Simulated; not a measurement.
Calculated ¹⁸¹Ta nuclear quadrupole resonance for Ta2Sn2O7

Cell: a structure deposited in the COD whose atoms were relaxed with PBE, the cell held.

Space group Fd-3m:1 (No. 227); a = 10.4700 Å.

```
site  Wyckoff  site symmetry       x       y       z
  Ta      16d           .-3m  0.1250  0.1250  0.6250
  Sn      16c           .-3m  0.6250  0.6250  0.1250
  O9       8a           -43m  0.5000  0.5000  0.0000
 O11      48f           2.mm  0.1912  0.5000  0.0000
```

One atom of each set is listed; the run and its k-mesh use a cell of 22 atoms with edges of 7.40, 7.40, 7.40 Å.

Computed with an electronic-structure code: DFT, r2SCAN, plane waves and PAW, scalar-relativistic, 500 eV cutoff, Γ-centred 4×4×4 k-points, Fermi–Dirac smearing 0.01 eV.

¹⁸¹Ta: I = 7/2, Q = 3170 mb (year-2017 value). Static lattice, zero field.

(1) The simulated lines lie at 29.3, 58.5, 87.8 MHz. What are |C_Q|, η and |V_zz| at Ta?

Answers

(1) For I = 7/2 and η = 0 the lines are |C_Q|/14 times 1, 2 and 3; η shifts the lowest up most. Here |C_Q| = 410 MHz, η = 0.00 and |V_zz| = 5.35 × 10²¹ V/m². The calculation gives V_zz positive; the lines don't show the sign. The site has 6 O at 1.98 Å.

An axis of threefold or higher order runs through Ta, so V_zz lies along it and η is zero.

At this cell the r2SCAN pressure is 7 GPa, so with r2SCAN the cell would grow if it were relaxed. Without spin–orbit coupling the gradients at and beside Ta can be off by some per cent, at some sites by more. With these PAW files V_zz is typically within 2 to 3 % of all-electron values, but misses above 10 % occur on Ta.

Cost: the run behind this (22 atoms in its input) took 32 s (wall time) on 4 threads of Arm Neoverse N1, with a peak memory of 1.9 GiB. The command was `dft run input.yaml --threads 4 --pin off --max-ram 8192MiB --backend cpu --events-out ev --progress --plain --runs-dir out`. The host was shared with other jobs. The program was a development build.
